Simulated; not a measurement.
Molecular dynamics on a 1×1×1 supercell (4 atoms) of Cd2TeO (ordering on zincblende), relaxed with r2SCAN. Forces come from PBEsol: Langevin thermostat and barostat (NPT), 800 K, steps of 3 fs. Computed, non-magnetic; the trajectory is short and the cell small, so nothing here is a converged average. The structure comes from a prototype and may be hypothetical.

```yaml
crystal:
  lattice:
    - [2.006796996, 1.1586247857, 6.9865969905]
    - [-2.006796996, 1.1586247857, 6.9865969905]
    - [0.0, -2.3172495718, 6.9865969905]
  atoms:
    - { symbol: O, position: [-0.0011213645, -0.0011213645, -0.0011213645] }
    - { symbol: Te, position: [0.5065428939, 0.5065428939, 0.5065428939] }
    - { symbol: Cd, position: [0.6429830461, 0.6429830461, 0.6429830461] }
    - { symbol: Cd, position: [0.1015954247, 0.1015954247, 0.1015954247] }
kpoints:
  mp_grid: { grid: [4, 4, 4] }
hamiltonian:
  xc: pbesol
scf:
  occupations: { method: fermi_dirac, width: 0.069 }
md:
  ensemble: npt_langevin
  temperature: 800
  timestep: 3.0
  n_steps: 30
  initial_velocities: maxwell_boltzmann
  seed: 2829
```

Run as `dft run input.yaml --threads 4 --pin off --max-ram 3686MiB --backend cpu --events-out ev --progress --plain --runs-dir out`. It took 2.2 min on 4 threads of Arm Neoverse N1 (shared host); peak host memory 0.56 GiB.

```
step  t (fs)  T (K)  free energy F from step 0 (meV/atom)  kinetic energy (meV/atom)  pressure (GPa)  volume (Å³/atom)  largest force (eV/Å)
   0       0    600                                   0.0                       77.6           -0.91             24.37                  0.10
   1       3    754                                   0.6                       97.4           -0.98             24.35                  0.18
   2       6    875                                   2.8                      113.1           -0.98             24.33                  0.34
   3       9    704                                   6.5                       91.0           -1.14             24.33                  0.49
   4      12    513                                  10.8                       66.3           -1.25             24.34                  0.61
   5      15    519                                  15.7                       67.1           -1.16             24.34                  0.73
   6      18    380                                  21.2                       49.1           -1.17             24.34                  0.86
   7      21    366                                  26.2                       47.3           -1.15             24.34                  0.96
   8      24    372                                  30.3                       48.1           -1.17             24.35                  1.03
   9      27    370                                  32.1                       47.8           -1.15             24.36                  1.02
  10      30    413                                  32.6                       53.4           -1.06             24.38                  0.97
  11      33    317                                  32.5                       41.0           -1.01             24.39                  0.89
  12      36    327                                  33.5                       42.3           -0.79             24.38                  0.86
  13      39    302                                  35.7                       39.0           -0.63             24.36                  0.91
  14      42    291                                  36.9                       37.6           -0.56             24.34                  0.93
  15      45    258                                  36.5                       33.3           -0.52             24.31                  0.91
  16      48    291                                  34.4                       37.6           -0.50             24.27                  0.86
  17      51    433                                  31.5                       55.9           -0.46             24.22                  0.86
  18      54    510                                  27.9                       66.0           -0.50             24.17                  0.84
  19      57    587                                  23.9                       75.9           -0.55             24.11                  0.80
  20      60    707                                  20.2                       91.4           -0.56             24.03                  0.74
  21      63    555                                  17.5                       71.8           -0.69             23.96                  0.67
  22      66    640                                  15.9                       82.7           -0.64             23.91                  0.61
  23      69    613                                  16.1                       79.2           -0.63             23.87                  0.56
  24      72    716                                  18.1                       92.6           -0.51             23.84                  0.53
  25      75    576                                  22.4                       74.5           -0.46             23.80                  0.58
  26      78    581                                  29.1                       75.1           -0.25             23.76                  0.84
  27      81    602                                  37.2                       77.8            0.07             23.72                  1.11
  28      84    531                                  44.5                       68.6            0.42             23.69                  1.34
  29      87    396                                  50.8                       51.2            0.69             23.67                  1.53
  30      90    266                                  56.5                       34.4            0.92             23.65                  1.69
```

The temperature starts at 600 K, is lowest at step 15 (258 K, 45 fs) and ends at 266 K. The thermostat hasn't had time to restore it. The atoms start on their lattice sites with kinetic energy alone, so much of it first passes into potential energy. The first value is 3/4 of the setting, since velocities are drawn without the motion of the centre of mass and T is counted over all atoms.

Positions (Å) and forces (eV/Å) at step 30:
```
cell (Å): 1.987 1.147 6.918; -1.987 1.147 6.918; 0.000 -2.294 6.918
O    0.356  -0.172  -0.033    -1.384  -0.816   0.518
Te  -0.074  -0.018  10.551    -0.333  -0.223   0.096
Cd   0.066  -0.212  13.515     1.263   0.868  -0.562
Cd  -0.190  -0.068   2.071     0.454   0.171  -0.053
```

Overlapping bands make a metal at that level, for which these meshes are coarse; small forces, stresses and energy differences are uncertain. A small overlap in a semilocal functional can be an artefact that a hybrid or GW lifts.
